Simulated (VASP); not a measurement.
Crystal: NaTaO2.

```
Na Ta O
1.0
     3.15979    0.00000    0.00000
     0.00000    3.27273    0.00000
     0.00000    0.00000    5.53941
Na Ta O
1 1 2
Direct
  0.00000 0.00000 0.00000
  0.50000 0.50000 0.50000
  0.00000 0.50000 0.24526
  0.00000 0.50000 0.75474
```

The cell was built by a generator and needn't be a form met in nature.

* Program: VASP 6.6.1
* Task: relaxation of cell and atoms
* Functional: PBE
* Potentials or basis: VASP PAW PBE potentials, release 64 (Na_pv, Ta_pv, O)
* Cutoff: 520 eV
* k mesh: 5 × 5 × 3
* Occupations: gaussian, width 0.15 eV
* Spin: no spin polarisation

At the start: pressure -7.1 GPa; volume 14.32 Å³/atom.

Where does the relaxation end?

Over 13 steps the energy falls by 167.1 meV/atom and the volume is 14.55 Å³/atom (+1.6 %); space group Pmmm (No. 47, to 0.05 Å).

Step by step:
```tsv
step	energy change (eV)	largest force (eV/Å)	pressure (GPa)	volume (Å³)
1	0.0000	3.3197	-7.06	57.28
2	0.3213	3.6632	32.26	52.04
3	-0.4580	0.8902	5.44	54.84
4	-0.4584	0.8231	6.10	54.77
5	-0.6073	0.3935	0.81	57.94
6	-0.6272	0.1725	-1.45	59.98
7	-0.6501	0.0921	-0.38	59.33
8	-0.6560	0.2390	-0.01	58.99
9	-0.6538	0.5531	1.69	58.29
10	-0.6574	0.3892	0.86	58.69
11	-0.6644	0.0009	-0.98	58.70
12	-0.6650	0.0735	-0.90	58.70
13	-0.6683	0.0578	-0.30	58.20
```

Final structure:
```yaml
crystal:
  lattice:
    - [3.10524, 0.00000, 0.00000]
    - [0.00000, 3.18513, 0.00000]
    - [0.00000, 0.00000, 5.88443]
  atoms:
    - { symbol: Na, position: [0.00000, 0.00000, 0.00000] }
    - { symbol: Ta, position: [0.50000, 0.50000, 0.50000] }
    - { symbol: O, position: [0.00000, 0.50000, 0.28003] }
    - { symbol: O, position: [0.00000, 0.50000, 0.71997] }
```

Caveat: the k mesh is coarse (spacing up to 0.40 Å⁻¹), so the values aren't converged.

The PBE cell relaxation behind this (4 atoms in its input) took 46 s (wall time) on one MPI rank of Intel Xeon Platinum 8488C (Sapphire Rapids). The command was `mpirun -np 1 vasp_std > vasp.out`. The host was shared, so the time is rough.
